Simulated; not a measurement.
# CrN (Pm-3m): further runs, part 2 of 2

### 3 Single point, PBEsol+U, collinear spin, ferrimagnetic start (another cell of the same crystal, with 4 atoms)

Contents of input.yaml:

```yaml
crystal:
  lattice:
    - [2.60647773, 2.60647773, 0.0]
    - [-2.60647773, 2.60647773, 0.0]
    - [0.0, 0.0, 2.60647773]
  atoms:
    - { symbol: Cr, position: [0.0, 0.0, 0.0], spin: 3.0 }
    - { symbol: Cr, position: [0.5, 0.5, 0.0], spin: -1.5 }
    - { symbol: "N", position: [0.5, 0.0, 0.5] }
    - { symbol: "N", position: [0.0, 0.5, 0.5] }
hamiltonian:
  xc: pbesol
  pseudopotentials: { kind: paw }
  hubbard: { sites: [{ species: Cr, l: d, u_eff: 4.0 }] }
magnetization:
  spin_polarized: true
kpoints:
  mp_grid: { grid: [5, 5, 7] }
scf:
  occupations: { method: gaussian, width: 0.05 }
output:
  forces: true
  stress: true
  eigenvalues: true
  write_density: true
  write_potential: true
  elf: true
  volumetric_format: npy
```

Potentials or basis: built-in PAW.

On the command line:

```sh
dft run input.yaml --threads 2 --pin off --max-ram 5632MiB --backend cpu --events-out ev --progress --plain --runs-dir out
```

What it wrote:

```text
Warning: RAYON_NUM_THREADS=2 ignored (pool sized by the plan → 2); use --threads N
Cr: projections on atomic orbitals take those of the free atom [Ne] 3s2 3p6 3d5 4s1, of charge +0.00 (hamiltonian.pseudopotentials.projection_atoms); the dataset's partial waves leave at most 7.0e-7 of an orbital's norm unspanned inside its sphere
N: projections on atomic orbitals take those of the free atom [He] 2s2 2p3, of charge +0.00 (hamiltonian.pseudopotentials.projection_atoms); the dataset's partial waves leave at most 9.3e-9 of an orbital's norm unspanned inside its sphere
Engine: dft, x86_64-unknown-linux-gnu
Pseudopotentials: kind: paw
Pseudopotential: Cr, paw, valence charge 14, recommended cutoff 420 eV (normal), Cr.paw
Pseudopotential: N, paw, valence charge 5, recommended cutoff 420 eV (normal), N.paw
Functional definition: PBEsol
  exchange = pbesol_x
  correlation = pbesol_c
Crystal: 4 atoms, lattice volume = 35.415 Å³
Basis set: ecut = 420 eV, 697 PW (Γ), exchange–correlation on 50×50×36 points (8 copies of the dense FFT grid, shifted against one another)
Bands: 26, of which v1, the nominal top of the filled ones, is band 19 counted from 1 (18 counted from 0)
Symmetry: 16 space group operations
Space group: P4/mmm (ITA 123), of the structure as read, at distance tolerance 3.3e-5 Å
Magnetic group: BNS 123.339 (UNI 999), of the structure as read, at distance tolerance 3.3e-5 Å
k-points: 24 of 175
Non-local potential: Cr, projectors of the file, l = 0: 3, l = 1: 2, l = 2: 3, l = 3: 1
Non-local potential: N, projectors of the file, l = 0: 2, l = 1: 2, l = 2: 1
PAW form: soft (Blöchl's): semilocal exchange-correlation on the pseudo side does not see the compensation charge
PAW frozen core: Cr, regenerated for the run's functional, and the local potential with it (the file was generated under x = pbe(κ = 0.804, μ = 0.2195149727645171), c = pbe(β = 0.06672455060314922))
PAW frozen core: N, regenerated for the run's functional, and the local potential with it (the file was generated under x = pbe(κ = 0.804, μ = 0.2195149727645171), c = pbe(β = 0.06672455060314922))
PAW one-centre angular grid: Cr, 590 points (default); XC on 64 Gauss nodes
PAW one-centre angular grid: N, 110 points (default); XC on 64 Gauss nodes
Initial density: superposition of atomic densities (chi_scale 0.1, normalization cell, long waves kept (reshape's long-wave potential 0.00 eV rms))
Starting moments: Σ|m| = 4.5 μB on 2 of 4 sites
Initial wavefunctions: pseudopotential atomic-orbital guess
Functional: x = pbesol(κ = 0.804, μ = 0.12345679012345678), c = pbesol(β = 0.046)
SCF iter   1: F=—  HF=-7447.834304 eV  |F-HF|=—  |Δ(HF+E_count)|=         —  Δρ=8.72e-2 (↑8.72e-2 ↓8.16e-2)  dr2=1.10e1  dr2_m=2.25e-1  M=1.408 μB ∫|m|=5.104 μB  β_m=1.00  ethr=3.10e-3  ⟨swp⟩=4.2  Hψ=4295  notcnv=0
preconditioner: auto → Kerker (q_TF=auto, 2.761 Å⁻¹)  [metal: Δε(μ)=0.033 eV  Ē_g=8.767 eV  σ=0.050 eV  W_gap=0.35  n_scr=10 (ndim 8)  ℏωp=29.3 eV  f_vac=0.000  D(μ)=2.89/eV (n_scr^D=38)]
spin=Collinear: Kerker preconditioning applied to the charge; magnetization (m = ρ↑ − ρ↓) channel mixes plain (no charge-response kernel on spin).
[... 28 lines left out ...]
Free energy (F): -7448.110019 eV
Harris-Foulkes:  -7448.110019 eV  (|F-HF|=3.38e-8)
Internal energy: -7448.106867 eV  (E = F + TS)
E sigma→0 (E₀):  -7448.108443 eV
Entropy (-TS):   -0.003153 eV (-0.788 meV/atom)
Fermi energy:    16.615319 eV
--- Per-component energies (eV) ---
  E_band       = -278.603926
  E_kinetic    = 942.604441
  E_local      = -2742.576287  (includes V_loc(G=0)·N_el)
  E_nonlocal   = 262.194886
  E_hartree    = 1147.632623
  E_xc         = -394.671624
  E_vxc        = -505.024682  (∫ρ·V_xc dr)
  E_hubbard    = 5.096660  (on-site DFT+U / exact-exchange correction)
  E_vhub       = -8.616580  (the Hubbard potential's part of the band-sum identity)
  E_paw        = -2584.380671  (= ΣΔE_a)
  E_vpaw       = -522.448273  (= ΣTr[D̂ρ^β])
  E_aug_tail   = 0.001053  (compensation charges beyond the density's cutoff)
  E_ewald      = -4084.384144
  E_core_change = 0.376197  (= ΣΔE_core)
  E_smearing   = -0.003153  (= −TS)
  E_closure    = 0.000000  (closes the sum)
  Σ components = -7448.110019   (vs F -7448.110019, Δ=0.00e0)
--- Forces (eV/Å), atoms counted from 1 ---
  atom   1  Cr     0.00000000    -0.00000000     0.00000000
  atom   2  Cr     0.00000000    -0.00000000     0.00000000
  atom   3  N     -0.00000000     0.00000000     0.00000000
  atom   4  N      0.00000000    -0.00000000     0.00000000
  max |Σ_I F_I| component: 1.34e-29 eV/Å
--- Stress (GPa, compression-positive) ---
        5.227681      -0.000000       0.000000
       -0.000000       5.227681       0.000000
        0.000000       0.000000       2.636308
  P = ⅓ Tr σ = 4.3639 GPa (43.639 kbar)
--- Band table (eV; the first three rows and the last of 48) ---
  k-point 0 ↑: bands = ["-55.9006", "-52.5577", "-27.4363", "-27.4363", "-27.1223", "-24.1910", "-24.1910", "-23.7009", "-0.0898", "2.9211", "11.5818", "11.6337", "11.6337", "12.5758", "15.2625", "15.2625", "16.0066", "16.0589", "16.0589", "16.3888", "17.1989", "17.6811", "20.5481", "20.7319", "20.7319", "20.7505"]
  k-point 1 ↑: bands = ["-55.8874", "-52.5519", "-27.4276", "-27.4276", "-27.2000", "-24.1810", "-24.1810", "-23.7800", "0.2399", "3.1931", "11.2088", "11.2088", "11.6612", "12.6722", "14.6819", "14.8484", "14.9904", "14.9904", "16.8166", "16.8166", "17.7462", "18.6433", "20.8002", "20.9751", "20.9751", "21.1084"]
  k-point 2 ↑: bands = ["-55.8648", "-52.5324", "-27.4078", "-27.4078", "-27.3684", "-24.1588", "-24.1588", "-23.9587", "1.1099", "3.9402", "10.4580", "10.4580", "10.4716", "12.2470", "12.8965", "14.5938", "14.5938", "14.8915", "17.9825", "18.2634", "18.2634", "20.3796", "20.9231", "21.6266", "21.6266", "21.8715"]
  k-point 23 ↓: bands = ["-55.8465", "-52.5168", "-27.4924", "-27.4062", "-27.4017", "-24.1549", "-24.1485", "-24.0995", "2.7243", "2.9415", "11.1047", "11.2012", "11.4812", "11.6677", "13.1380", "14.4881", "14.7859", "15.5134", "15.7534", "16.3626", "18.0877", "19.5090", "19.9192", "20.3650", "20.8323", "21.8068"]
Occupation matrices written to <dir>
```

rho_z.tsv:

```text
# z_ang	rho[e/angstrom^3]	rho_spin[e/angstrom^3]
# format = dft-planar-average/11
# lattice	2.606477730	2.606477730	0.000000000
# lattice	-2.606477730	2.606477730	0.000000000
# lattice	0.000000000	0.000000000	2.606477730
# sites	4
# site	24	0.000000000	0.000000000	0.000000000
# site	24	0.000000000	2.606477730	0.000000000
# site	7	1.303238865	1.303238865	1.303238865
# site	7	-1.303238865	1.303238865	1.303238865
0.000000	2.254576e0	6.342807e-6
0.144804	2.051402e0	3.794092e-6
0.289609	1.567328e0	-1.024003e-6
0.434413	1.059916e0	-3.597636e-6
0.579217	7.176893e-1	-3.112534e-6
0.724022	5.873883e-1	-2.136395e-6
[... 10 lines left out ...]
2.316869	1.567328e0	-1.024003e-6
2.461673	2.051402e0	3.794092e-6
```

v_z.tsv:

```text
# z_ang	v_es[eV]	v_tot_up[eV]	v_tot_dn[eV]
# format = dft-planar-average/11
# xc	pbesol
# density_cutoff_ev	1680
# datasets	Cr=:simpson_from_first_knot:soft:shift=-673940	N=:simpson_from_first_knot:soft:shift=-194789
# lattice	2.606477730	2.606477730	0.000000000
# lattice	-2.606477730	2.606477730	0.000000000
# lattice	0.000000000	0.000000000	2.606477730
# sites	4
# site	24	0.000000000	0.000000000	0.000000000
# site	24	0.000000000	2.606477730	0.000000000
# site	7	1.303238865	1.303238865	1.303238865
# site	7	-1.303238865	1.303238865	1.303238865
0.000000	2.272297e0	-1.202320e1	-1.202317e1
0.144804	2.675976e0	-1.144499e1	-1.144496e1
0.289609	3.875758e0	-9.853786e0	-9.853784e0
0.434413	5.836051e0	-7.451102e0	-7.451119e0
0.579217	8.141246e0	-4.776474e0	-4.776498e0
0.724022	9.685515e0	-3.058657e0	-3.058681e0
[... 10 lines left out ...]
2.316869	3.875758e0	-9.853786e0	-9.853784e0
2.461673	2.675976e0	-1.144499e1	-1.144496e1
```

Wall time 7.5 s (2 threads of Intel Xeon at 2.70GHz, shared host); peak memory 0.39 GiB.

What came out:

* Free energy: -7448.1100 eV
* Pressure: 4.4 GPa
* Band gap on the k mesh: none (metal or under the smearing width)
* Net moment: 0.00 μB per cell
* Absolute moment: 7.07 μB per cell
* Site moments: Cr +2.94, -2.94; N -0.00 μB

Eigenvalues of the final occupation matrices:
| site | spin | trace | eigenvalues |
| --- | --- | --- | --- |
| site 1 | 1 | 4.03 | 0.61 0.75 0.75 0.95 0.96 |
| site 1 | 2 | 0.68 | 0.09 0.11 0.16 0.16 0.16 |
| site 2 | 1 | 0.68 | 0.09 0.11 0.16 0.16 0.16 |
| site 2 | 2 | 4.03 | 0.61 0.75 0.75 0.95 0.96 |

Caveat: the magnetic or orbital state may not be the lowest; the pressure holds a Pulay correction of +0.5 GPa for the finite cutoff; the PAW data sets come from PBE, with cores solved anew for the run's functional, which leaves a small shift of forces and pressure. The state reached can hang on the start; a lower one may exist.
